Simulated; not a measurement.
What strain does to LiBr (rocksalt)

LiBr (rocksalt), relaxed with r2SCAN in a PAW code. Space group Fm-3m (No. 225), cubic; a = 5.479 Å in the conventional setting, 20.56 Å³ an atom. Li has 6 Br at 2.74 Å; Br has 6 Li at 2.74 Å.

The axes x, y and z are those of this cell:
```xyz
2
Lattice="0.0000 2.7396 2.7396 2.7396 0.0000 2.7396 2.7396 2.7396 0.0000" Properties=species:S:1:pos:R:3 pbc="T T T"
Li    0.0000    0.0000    0.0000
Br    2.7396    2.7396    2.7396
```

Unstrained: PBE gives an indirect gap of 4.985 eV, from Γ–K (0.22 of the way from Γ) to Γ; the least direct gap is 4.991 eV at Γ. Least and direct gap differ so little that the kind isn't settled. r2SCAN gives an indirect gap of 5.877 eV, from Γ–K (0.22 of the way from Γ) to Γ; the least direct gap is 5.879 eV at Γ. Least and direct gap differ so little that the kind isn't settled. The HSE06 gap is indirect, 6.209 eV (Γ–K (0.22 of the way from Γ) to Γ), below the direct gap of 6.213 eV at Γ. Least and direct gap differ so little that the kind isn't settled. Meshes: PBE 8×8×8, r2SCAN 8×8×8, HSE06 6×6×6. Strains are changes of length per length, and xy shears are angles. After each strain the atoms were relaxed again with r2SCAN within the symmetry that the strain leaves, so tilts or polar shifts that break it weren't tested; points keep the names that they have in the unstrained zone. (Simulation; spin polarisation is off.)

Changes of the least gap in eV (an overlap counts as a negative gap):
```
                                                                   strain  volume change (%)  space group     PBE  r2SCAN   HSE06  G0W0@PBE (mesh)  energy rise, r2SCAN (meV/atom)
                                         isotropic +1.0 % on every length               +3.0        Fm-3m  -0.128  -0.142  -0.137            -0.13                             1.5
                                         isotropic +4.0 % on every length              +12.5        Fm-3m  -0.469  -0.523  -0.504            -0.46                            22.3
                                                  uniaxial +1.5 % along z               +1.5       I4/mmm  -0.086  -0.097  -0.094            -0.09                             0.6
epitaxial +2.5 % in the plane normal to [111], free normal strain -1.25 %               +3.7         R-3m  -0.304  -0.331  -0.323            -0.32                             4.7
                              xy shear, engineering strain (angle) -4.0 %                0.0         Immm  -0.132  -0.141  -0.139            -0.15                             2.2
```
Unstrained, G0W0@PBE with 171 empty bands, a screening cutoff of 150 eV and a 4×4×4 mesh gives 7.21 eV on its mesh; the band count follows the volume. G0W0 values are finite-basis, finite-mesh values.

Isotropic +1.0 % on every length. HSE06: the gap goes from 6.209 to 6.072 eV (-0.137 eV). Stress change with r2SCAN, compression positive: xx -0.78, yy -0.78, zz -0.78 GPa. For HSE06, dE_g/d ln V = -4.6 eV over this step.

Isotropic +4.0 % on every length. HSE06: the gap goes from 6.209 to 5.705 eV (-0.504 eV); the edges go from Γ–K (0.22) → Γ to Γ–K (0.21) → Γ. Stress change with r2SCAN, compression positive: xx -2.53, yy -2.53, zz -2.53 GPa.

Uniaxial +1.5 % along z, other directions held. HSE06: the gap goes from 6.209 to 6.115 eV (-0.094 eV); least and direct gap lie within 0.04 eV, so its kind isn't settled. Stress change with r2SCAN, compression positive: xx -0.26, yy -0.26, zz -0.66 GPa.

Epitaxial +2.5 % in the plane normal to [111], free normal strain -1.25 %. HSE06: the gap goes from 6.209 to 5.886 eV (-0.323 eV); least and direct gap lie within 0.04 eV, so its kind isn't settled. Stress change with r2SCAN, compression positive: xx -0.93, yy -0.93, zz -0.93, xy +0.47, xz +0.47, yz +0.47 GPa.

Xy shear, engineering strain (angle) -4.0 %. HSE06: the gap goes from 6.209 to 6.070 eV (-0.139 eV); least and direct gap lie within 0.04 eV, so its kind isn't settled. Stress change with r2SCAN, compression positive: xx +0.05, yy +0.05, zz -0.02, xy +0.85 GPa.

Spin-orbit coupling is left out.

Where an edge lies off the special points, it is a point of the mesh or the k point where a search put PBE's edge or least direct gap, reused for the other functionals, whose own edges may lie a little apart.

The meshes of the hybrids are coarse, so their gaps aren't converged to the digits shown.

Timing: 24 timed runs behind this (inputs of 2 atoms) needed 0.58 to 26 s of wall time each (median 3.9 s), on 4 threads of Intel Xeon Platinum 8259CL (Skylake/Cascade Lake). Among them: PBE single point (6 runs), 0.58 to 1 s each; r2SCAN single point (6 runs), 1.1 to 2.1 s each; HSE06 single point (6 runs), 21 to 26 s each. Launch command: `dft run input.yaml --threads 4 --pin off --max-ram 4608MiB --backend cpu --events-out ev --progress --plain --runs-dir out`. Each time covers all that its run computed. The hosts were shared, and the program was a development build.
